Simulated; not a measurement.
Level: r2SCAN, no spin polarisation; 500 eV; 6×6×6 Γ-centred mesh; fermi-dirac occupations (width 0.0804 eV); the program, fixed geometry.

Computed maps in the lattice plane spanned by a (left to right, 5.43 Å, 16 points from zero) and c (bottom to top, 4.80 Å, 15 points from zero), 90° apart, at height 0.000 along b. The fields are smooth PAW ones with compensation charges, not the true ones near nuclei.

Valence density. Digits on a logarithmic scale: 0 up to 0.03 e/Å³, each further digit a factor of 1.6, 9 from 1.3 e/Å³ up:
```
5665421012454445
5433210001345676
5432221001246887
7544432100257999
8655554211259999
9754554311259999
8642454311247999
6532454310135777
5565543200023445
5677642100112233
6899742001233334
8999852012344456
9999952113455557
8999852113455347
7898641013454136
```

ELF. Ten even steps from '0' (0.01) to '9' (0.85):
```
3466410001210111
1000000000113675
4100000000027998
7411110000048999
9721221000169737
9820121000179838
9713022100179999
6213022100037887
1232111000001332
2799520000000000
6999730000001002
8878850000012226
9727971000122128
9979971001221118
8999950001220715
```

The cell is Li2SiO3. Which atoms lie within 0.2 Å of this plane, and where (fractions of a and c)?

Si at (0.18, 0.50), Si at (0.82, 0.00), O at (0.13, 0.13), O at (0.87, 0.63). The whole cell:
```yaml
crystal:
  lattice:
    - [0.00000, 5.42956, 0.00000]
    - [4.77179, -2.71478, 0.00000]
    - [0.00000, 0.00000, -4.79755]
  atoms:
    - { symbol: Si, position: [0.17820, 0.00000, 0.50000] }
    - { symbol: Si, position: [0.82180, 0.00000, 0.00000] }
    - { symbol: O, position: [0.13150, 0.00000, 0.12970] }
    - { symbol: O, position: [0.86850, 0.00000, 0.62970] }
    - { symbol: Li, position: [0.51980, 0.35160, 0.98470] }
    - { symbol: Li, position: [0.48020, 0.64840, 0.48470] }
    - { symbol: Li, position: [0.16820, 0.64840, 0.98470] }
    - { symbol: Li, position: [0.83180, 0.35160, 0.48470] }
    - { symbol: O, position: [0.46950, 0.30440, 0.59140] }
    - { symbol: O, position: [0.53050, 0.69560, 0.09140] }
    - { symbol: O, position: [0.16510, 0.69560, 0.59140] }
    - { symbol: O, position: [0.83490, 0.30440, 0.09140] }
```

Origin: a known structure type with other elements, at an estimated volume, so it need not be a known compound. Caveats: atoms or cell far from equilibrium.

The run behind this (12 atoms in its input) took 3.3 min on one thread (processor not recorded). The program was a development build.
